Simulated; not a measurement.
Level of theory: DFT PBE, scalar-relativistic, plane waves, PAW. Settings: cutoff 420 eV, Γ-centred meshes spaced at most about 0.3 Å⁻¹, and about 0.25 Å⁻¹ or finer for metals (2π included), Gaussian smearing. No spin polarisation.

These are static total energies at zero pressure.

Two relaxed structures of Ba₃Mo:

A.

```yaml
crystal:
  lattice:
    - [5.32628, 0.00000, 0.00000]
    - [0.00000, 5.32628, 0.00000]
    - [0.00000, 0.00000, 5.32628]
  atoms:
    - { symbol: Ba, position: [0.00000, 0.50000, 0.50000] }
    - { symbol: Ba, position: [0.50000, 0.00000, 0.50000] }
    - { symbol: Ba, position: [0.50000, 0.50000, 0.00000] }
    - { symbol: Mo, position: [0.00000, 0.00000, 0.00000] }
```

B.

```yaml
crystal:
  lattice:
    - [7.03784, 0.00000, 0.00000]
    - [-3.51892, 6.09495, 0.00000]
    - [0.00000, 0.00000, 3.29941]
  atoms:
    - { symbol: Ba, position: [0.50000, 0.00000, 0.00000] }
    - { symbol: Ba, position: [0.00000, 0.50000, 0.00000] }
    - { symbol: Ba, position: [0.50000, 0.50000, 0.00000] }
    - { symbol: Mo, position: [0.00000, 0.00000, 0.00000] }
```

Task: Which would you expect to be lower, and how large is the difference?

Result: A is lower, by 209 meV/atom. A has the Cu3Au (L1_2) type, space group Pm-3m (No. 221), 37.8 Å³/atom and no gap on its mesh; B has space group P6/mmm (No. 191), 35.4 Å³/atom and no gap. Counting all near atoms (those within 1.25 times the shortest distance at each site), A has Ba 12, Mo 12 and B has Ba 8, Mo 8. The lower one is the more open, so pressure narrows the difference. Even the lower one lies +1.06 eV/atom against the reference forms of the elements (uncorrected), so neither is stable at this level. Both come from invented guesses. The lowest form computed isn't among them: it has the BiF3 (D0_3) type, space group Fm-3m (No. 225), 36.6 Å³/atom and lies 17 meV/atom below the best shown.

Cells relaxed within their symmetry can be saddle points. Some candidate types were left out of the draw beforehand, so a known form may be missing.
